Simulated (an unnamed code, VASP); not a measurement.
**P (blue phosphorene bilayer, AA) in two plane-wave programs**

Wanted: the spread between two codes on one cell, functional and k mesh. Of the first pair: The structure shown is the start of the unnamed-code relaxation below; VASP solves that cell, so the two are compared at the walk's first step.

Method: plane waves, with VASP 6.6.1 beside it; LDA, in the unnamed code.

## Step 1: Starting point

The cell holds 4 atoms: 4 P. Cell: a = 3.280 Å, b = 3.280 Å, c = 42.380 Å, α = 90.0°, β = 90.0°, γ = 120.0°. Vacuum lies along c.

## Step 2: unnamed code: relaxation, LDA

The unnamed code runs on its default PAW (the set named soft_2) files.

The two programs are compared at the cell with which this relaxation starts, whose forces are those of its first step.

Input file input.yaml:

```yaml
crystal:
  lattice:
    - [3.28, 0.0, 0.0]
    - [-1.64, 2.8405633244, 0.0]
    - [0.0, 0.0, 42.3799999985]
  atoms:
    - { symbol: P, position: [0.6666666667, 0.3333333333, 0.4329872582] }
    - { symbol: P, position: [0.3333333333, 0.6666666667, 0.4622463426] }
    - { symbol: P, position: [0.6666666667, 0.3333333333, 0.5377536574] }
    - { symbol: P, position: [0.3333333333, 0.6666666667, 0.5670127418] }
  periodic: [true, true, false]
kpoints:
  mp_grid: { grid: [12, 12, 1] }
hamiltonian:
  xc: lda
scf:
  occupations: { method: fermi_dirac, width: 0.05 }
  convergence: { dr2_threshold: 1.0e-09 }
relax:
  f_tol: 0.004
  max_steps: 90
  cell: {}
output:
  write_potential: true
  write_density: true
  volumetric_format: npy
```

Command:

```console
$ dft run input.yaml --threads 2 --pin off --max-ram 3072MiB --backend cpu --events-out ev --progress --plain --runs-dir out
```

Numbers of over 12 decimals in the logs are rounded to 6 here.

The program printed:

```text
Warning: relax.cell: scf.convergence.dr2_threshold = 1e-9 eV is looser than the 1.62692628179e-10 eV advised for a relaxation that steers and ends on the stress (1e-10 eV for each atom of the cell: 4, times the square of relax.cell.stress_2d_tol = 0.05 N/m over 15.7 Å (the atoms' height at the walk's start and 5 Å past either face), 3.189e-2 GPa, over a crystal's default 0.05). What an SCF threshold leaves in a stress goes as its square root, and in the free energy as the threshold itself, and one threshold admits the most on a small cell: [figures from the program's tests cut] Set scf.convergence.dr2_threshold to 1.62692628179e-10 eV or tighter. [rest of the remark cut]
Engine: dft, aarch64-unknown-linux-gnu
Pseudopotentials: kind: paw
Pseudopotential: P, paw, valence charge 5, recommended cutoff 420 eV (normal), P.paw
Functional definition: SPW92
  exchange = slater_x
  correlation = pw_c
Crystal: 4 atoms, lattice volume = 394.856 Å³
Basis set: ecut = 420 eV, 7881 PW (Γ)
Bands: 14, of which v1, the nominal top of the filled ones, is band 10 counted from 1 (9 counted from 0)
Symmetry: 12 space group operations
Space group: P-3m1 (ITA 164), of the structure as read, at distance tolerance 7.3e-5 Å
k-points: 19 of 144
Non-local potential: P, projectors of the file, l = 0: 2, l = 1: 2, l = 2: 2
PAW form: soft (Blöchl's): semilocal exchange-correlation on the pseudo side does not see the compensation charge
PAW frozen core: P, regenerated for the run's functional, and the local potential with it (the file was generated under x = pbe(κ = 0.804, μ = 0.219515), c = pbe(β = 0.066725))
PAW one-centre angular grid: P, 110 points (default); XC on 64 Gauss nodes
Initial density: superposition of atomic densities (neutral atoms: chi_scale 0, normalization atom), corrected by the library's trained network
Initial wavefunctions: pseudopotential atomic-orbital guess
Functional: x = slater, c = lda
SCF iter   1: F=—  HF=-2903.452070 eV  |F-HF|=—  |Δ(HF+E_count)|=         —  Δρ=2.32e-3  dr2=4.06e-2  ethr=1.77e-3  ⟨swp⟩=13.3  Hψ=2902  notcnv=0
preconditioner: auto → Resta (q_TF=auto, 1.660 Å⁻¹)  ε∞=1.9  [insulator: Δε(μ)=0.883 eV  Ē_g=8.681 eV  σ=0.050 eV  W_gap=1.00  n_scr=22 (ndim 8)  ℏωp=8.4 eV  f_vac=0.759  D(μ)=0.00/eV (n_scr^D=0)  ε∞_Penn≈1.9  vacuum switching on, ρ_ref=5.5e-3 e/Å³]
SCF iter   2: F=—  HF=-2903.451251 eV  |F-HF|=—  |Δ(HF+E_count)|=   8.19e-4  Δρ=1.55e-3  dr2=3.54e-2  ethr=2.03e-4  ⟨swp⟩=4.3  Hψ=768  notcnv=0
SCF iter   3: F=—  HF=-2903.447185 eV  |F-HF|=—  |Δ(HF+E_count)|=   4.07e-3  Δρ=8.56e-4  dr2=4.57e-3  ethr=1.77e-4  ⟨swp⟩=2.3  Hψ=425  notcnv=0
SCF iter   4: F=—  HF=-2903.446975 eV  |F-HF|=—  |Δ(HF+E_count)|=   2.09e-4  Δρ=2.28e-4  dr2=4.06e-4  ethr=2.28e-5  ⟨swp⟩=2.8  Hψ=454  notcnv=0
SCF iter   5: F=—  HF=-2903.446978 eV  |F-HF|=—  |Δ(HF+E_count)|=   2.95e-6  Δρ=4.98e-5  dr2=1.62e-5  ethr=2.03e-6  ⟨swp⟩=3.0  Hψ=532  notcnv=0
SCF iter   6: F=—  HF=-2903.446980 eV  |F-HF|=—  |Δ(HF+E_count)|=   1.52e-6  Δρ=1.39e-5  dr2=1.66e-6  ethr=8.11e-8  ⟨swp⟩=2.7  Hψ=507  notcnv=0
SCF iter   7: F=—  HF=-2903.446986 eV  |F-HF|=—  |Δ(HF+E_count)|=   6.35e-6  Δρ=2.53e-6  dr2=6.54e-8  ethr=8.30e-9  ⟨swp⟩=3.3  Hψ=596  notcnv=0
SCF iter   8: F=—  HF=-2903.446986 eV  |F-HF|=—  |Δ(HF+E_count)|=   1.11e-8  Δρ=8.03e-7  dr2=5.06e-9  ethr=3.27e-10  ⟨swp⟩=2.8  Hψ=508  notcnv=0
SCF iter   9: F=-2903.446986 eV  HF=-2903.446986 eV  |F-HF|=5.41e-11  |Δ(HF+E_count)|=  9.26e-10  Δρ=1.06e-7  dr2=7.80e-11  ethr=5.00e-12  ⟨swp⟩=11.9  Hψ=2285  notcnv=0
SCF 1 converged in 9 iterations: F = -2903.446986 eV  dr2 = 7.80e-11
  greatest PAW one-centre occupation: 0.814 electrons in one spin orbital (limit 2), on the P atom at site 3 (counted from 0), in its partial waves of l = 0
relax step   1: F+E_penalty+E_count = -2903.44698619 eV  Δ(F+E_penalty+E_count) = +0.000e0 eV  max|allowed force component| = 2.039e-1 eV/Å  Δτ_max = 0.0000 Å  P = -3.411 N/m  Ω = 394.856 Å³  fix = [c, alpha, beta]  reactions: c -0.000 N/m  (9 SCF iters, accepted)
[...]
relax step   5: F+E_penalty+E_count = -2903.48544190 eV  Δ(F+E_penalty+E_count) = -1.231e-3 eV  max|allowed force component| = 9.481e-3 eV/Å  Δτ_max = 0.0047 Å  P = -0.005 N/m  Ω = 380.796 Å³  energy of the carried Pulay correction = +8.516e-4 eV  fix = [c, alpha, beta]  reactions: c -0.000 N/m  (7 SCF iters, accepted)
[...]
relax step   6: F+E_penalty+E_count = -2903.48546468 eV  Δ(F+E_penalty+E_count) = -2.278e-5 eV  max|allowed force component| = 3.732e-4 eV/Å  Δτ_max = 0.0050 Å  P = +0.002 N/m  Ω = 380.763 Å³  energy of the carried Pulay correction = +8.536e-4 eV  fix = [c, alpha, beta]  reactions: c +0.000 N/m  (7 SCF iters, accepted)
[...]
relax step   7: F+E_penalty+E_count = -2903.48478547 eV  Δ(F+E_penalty+E_count) = +6.792e-4 eV  max|allowed force component| = 5.832e-4 eV/Å  Δτ_max = 0.0000 Å  P = -0.013 N/m  Ω = 380.763 Å³  fix = [c, alpha, beta]  reactions: c -0.000 N/m  stress off target by 1.31e-2 N/m on what of the cell is left free  SCF on the basis re-selected at this cell (its energy is not comparable with the rows above)  (4 SCF iters)
basis re-selected at this cell: Δ(F+E_penalty+E_count) = +6.792e-4 eV, ΔP = -0.015 N/m vs the last step (what re-selecting the basis moved, of the pressure what is left beyond the Pulay correction that the steps carried, after the strain that the cell walked since its last selection, with what the two solves' SCF thresholds leave and, on support functions, any second-order correction that the steps lacked; it is no m [...]
WARN: The output density's exchange-correlation potential varies sharply where the density is thin. Do not read a vacuum level from v_tot or v_xc, or from such a field of the output density. On a cell that repeats whose density bears no net charge and no dipole along the vacuum's axis use v_es (v_loc + v_h of the components); under efield.dipole_correction with no amplitude use v_es + v_field, which holds any externa [...]
SCF converged after 4 iterations
Free energy (F): -2903.484785 eV
Harris-Foulkes:  -2903.484785 eV  (|F-HF|=3.58e-10)
Internal energy: -2903.484756 eV  (E = F + TS)
E sigma→0 (E₀):  -2903.484771 eV
Entropy (-TS):   -0.000029 eV (-0.007 meV/atom)
Fermi energy:    -5.261756 eV
--- Per-component energies (eV) ---
  E_band       = -233.828646
  E_kinetic    = 281.476400
  E_local      = -32137.957231  (includes V_loc(G=0)·N_el)
  E_nonlocal   = 141.662053
  E_hartree    = 15878.190658
  E_xc         = -243.614466
  E_vxc        = -242.104072  (∫ρ·V_xc dr)
  E_paw        = -2160.256699  (= ΣΔE_a)
  E_vpaw       = -33.285772  (= ΣTr[D̂ρ^β])
  E_aug_tail   = 0.000013  (compensation charges beyond the density's cutoff)
  E_ewald      = 15336.545109
  E_core_change = 0.469406  (= ΣΔE_core)
  E_smearing   = -0.000029  (= −TS)
  E_closure    = -0.000000  (closes the sum)
  Σ components = -2903.484785   (vs F -2903.484785, Δ=0.00e0)
--- Forces (eV/Å), atoms counted from 1 ---
  atom   1  P      0.00000000    -0.00000000    -0.00018402
  atom   2  P      0.00000000     0.00000000     0.00058325
  atom   3  P      0.00000000    -0.00000000    -0.00058325
  atom   4  P      0.00000000     0.00000000     0.00018402
  max |Σ_I F_I| component: 7.40e-17 eV/Å
--- 2D stress c σ (N/m, compression-positive) ---
       -0.013121      -0.000000      -0.000000
       -0.000000      -0.013121      -0.000000
       -0.000000      -0.000000      -0.000000
  P = ½ c Tr σ = -0.0131 N/m
--- Band table (eV; the first three rows and the last of 19) ---
  k-point 0: bands = [... 6 lower, -6.4026, -6.3500, -6.3500, -5.8617, -2.3619, -2.3619, -2.3344, -2.3344]
  k-point 1: bands = [... 6 lower, -7.2608, -6.6731, -6.6164, -5.8014, -2.6820, -2.6406, -2.0198, -1.9961]
  k-point 2: bands = [... 6 lower, -7.3753, -7.2483, -7.1855, -5.7217, -3.4292, -3.3223, -1.4013, -1.2770]
  k-point 18: bands = [... 6 lower, -8.5336, -8.5336, -7.8453, -7.8453, -4.9127, -3.9973, -1.5571, -1.5571]
  the weakly bound empty levels are not read free of the cell's end (no_gap_told)
--- Relaxed structure (6 steps of the walk, 6 accepted, 1 SCFs on fresh bases) ---
  F+E_penalty+E_count = -2903.48478547 eV   max|allowed force component| = 5.832e-4 eV/Å   (the final SCF, on the basis selected at the relaxed cell)
  cell:  # Å, volume = 380.7634 Å³
    - [3.220934, 0, 0]
    - [-1.610467, 2.789410, 0]
    - [0, 0, 42.3799999985]
  atoms:
    - { symbol: P, position: [0.666667, 0.333333, 0.433821] }
    - { symbol: P, position: [0.333333, 0.666667, 0.463105] }
    - { symbol: P, position: [0.666667, 0.333333, 0.536895] }
    - { symbol: P, position: [0.333333, 0.666667, 0.566179] }
```

It took 49 s on 2 threads of Arm Neoverse N1, shared host; peak memory 0.49 GiB.

## Step 3: VASP: single point, LDA, start cell, pair 1

The same cell, functional (in two slightly different forms), mesh and smearing now go to VASP, with its own data sets.

Lines of VASP's logs that name or quote its potential files are left out.

Input file INCAR:

```
SYSTEM = P
PREC = Accurate
ENCUT = 400
EDIFF = 1E-06
NELM = 120
ISMEAR = -1
SIGMA = 0.05
LREAL = .FALSE.
ALGO = Normal
GGA = PW92
NBANDS = 16
LORBIT = 11
LWAVE = .FALSE.
LCHARG = .FALSE.
ISIF = 2
LDIPOL = .TRUE.
IDIPOL = 3
DIPOL = 0.5 0.5 0.5
LVHAR = .TRUE.
LASPH = .TRUE.
GGA_COMPAT = .FALSE.
EFERMI = MIDGAP
NELMDL = -8
```

Input file POSCAR:

```
P
1.0
    3.2800000000      0.0000000000      0.0000000000
   -1.6400000000      2.8405630000      0.0000000000
    0.0000000000      0.0000000000     42.3800000000
P
4
Direct
    0.6666668427      0.3333333333      0.4329872581
    0.3333335093      0.6666666667      0.4622463426
    0.6666668427      0.3333333333      0.5377536574
    0.3333335093      0.6666666667      0.5670127419
```

Input file KPOINTS:

```
Automatic mesh
0
Gamma
12 12 1
0 0 0
```

Potentials, in the order of the species: P (LDA family, release 64).

Command:

```console
$ mpirun -np 1 vasp_std
```

The program printed:

```text
[banner, memory and clock lines left out]
running    1 mpi-ranks, on    1 nodes
 distrk:  each k-point on    1 cores,    1 groups
 distr:  one band on    1 cores,    1 groups

 POSCAR found type information on POSCAR P
 POSCAR found :  1 types and       4 ions
|                                                                             |
|               ----> ADVICE to this user running VASP <----                  |
|                                                                             |
|     You enforced a specific xc type in the INCAR file but a different       |
|     [... a line on the potential file left out ...]
|     I HOPE YOU KNOW WHAT YOU ARE DOING!                                     |
|                                                                             |

 LDA part: xc-table for (Slater(with rela. corr.)+PW92), standard interpolation
 POSCAR, INCAR and KPOINTS ok, starting setup
 FFT: planning ... GRIDC
 FFT: planning ... GRID_SOFT
 FFT: planning ... GRID
 WAVECAR not read
 entering main loop
       N       E                     dE             d eps       ncg     rms          rms(c)
DAV:   1     0.131757766633E+03    0.13176E+03   -0.52862E+03   616   0.683E+02
DAV:   2    -0.846722816508E+01   -0.14022E+03   -0.12751E+03   960   0.140E+02
DAV:   3    -0.236897920246E+02   -0.15223E+02   -0.15165E+02   840   0.599E+01
DAV:   4    -0.239966282794E+02   -0.30684E+00   -0.30613E+00   920   0.110E+01
DAV:   5    -0.240059168522E+02   -0.92886E-02   -0.92849E-02   944   0.175E+00
DAV:   6    -0.240062206484E+02   -0.30380E-03   -0.30378E-03   912   0.279E-01
DAV:   7    -0.240062291138E+02   -0.84654E-05   -0.84652E-05   904   0.422E-02
DAV:   8    -0.240062295566E+02   -0.44286E-06   -0.44278E-06   792   0.765E-03    0.995E+00
DAV:   9    -0.238134866262E+02    0.19274E+00   -0.10819E-01   768   0.165E+00    0.581E+00
DAV:  10    -0.237313280930E+02    0.82159E-01   -0.18923E-01   800   0.220E+00    0.300E-01
DAV:  11    -0.237310791784E+02    0.24891E-03   -0.15347E-02   776   0.746E-01    0.155E-01
DAV:  12    -0.237311415149E+02   -0.62337E-04   -0.55430E-04  1000   0.138E-01    0.121E-01
DAV:  13    -0.237311665753E+02   -0.25060E-04   -0.19635E-04   832   0.725E-02    0.819E-02
DAV:  14    -0.237312116799E+02   -0.45105E-04   -0.43697E-05   792   0.375E-02    0.146E-02
DAV:  15    -0.237312335081E+02   -0.21828E-04   -0.14503E-06   768   0.720E-03    0.541E-03
DAV:  16    -0.237313126380E+02   -0.79130E-04   -0.15880E-05   680   0.136E-02    0.973E-03
DAV:  17    -0.237313226320E+02   -0.99940E-05   -0.70413E-07   704   0.388E-03    0.554E-03
DAV:  18    -0.237313480589E+02   -0.25427E-04   -0.16968E-06   552   0.437E-03    0.369E-03
DAV:  19    -0.237313653082E+02   -0.17249E-04   -0.20828E-06   600   0.359E-03    0.231E-03
DAV:  20    -0.237313687797E+02   -0.34715E-05   -0.94065E-08   592   0.117E-03    0.630E-04
DAV:  21    -0.237313749768E+02   -0.61972E-05   -0.15549E-07   560   0.116E-03    0.592E-04
DAV:  22    -0.237313770799E+02   -0.21031E-05   -0.31291E-08   520   0.593E-04    0.406E-04
DAV:  23    -0.237313785957E+02   -0.15158E-05   -0.39070E-08   528   0.513E-04    0.126E-04
DAV:  24    -0.237313791139E+02   -0.51816E-06   -0.43487E-09   440   0.223E-04
   1 F= -.23731379E+02 E0= -.23731371E+02  d E =-.168556E-04
```

Hardware: 1 MPI rank of AMD EPYC 9R45 (Zen 5), shared host.

(Continued in part 2 of 2.)

[Lines on the potential files, build, host, timing and source positions are cut from VASP's logs without a mark.]

[Logs are printed without paths, hosts, clocks, repeated set-up lines and the standing remarks that a program may print on its own settings, such as how far it seeks lower states.]

[Hosts, paths, dates, database ids (printed as entryN), source tags and the programs' standing remarks are cut or masked in the printed files.]

[VASP runs that did not converge can be left out without a line of their own.]
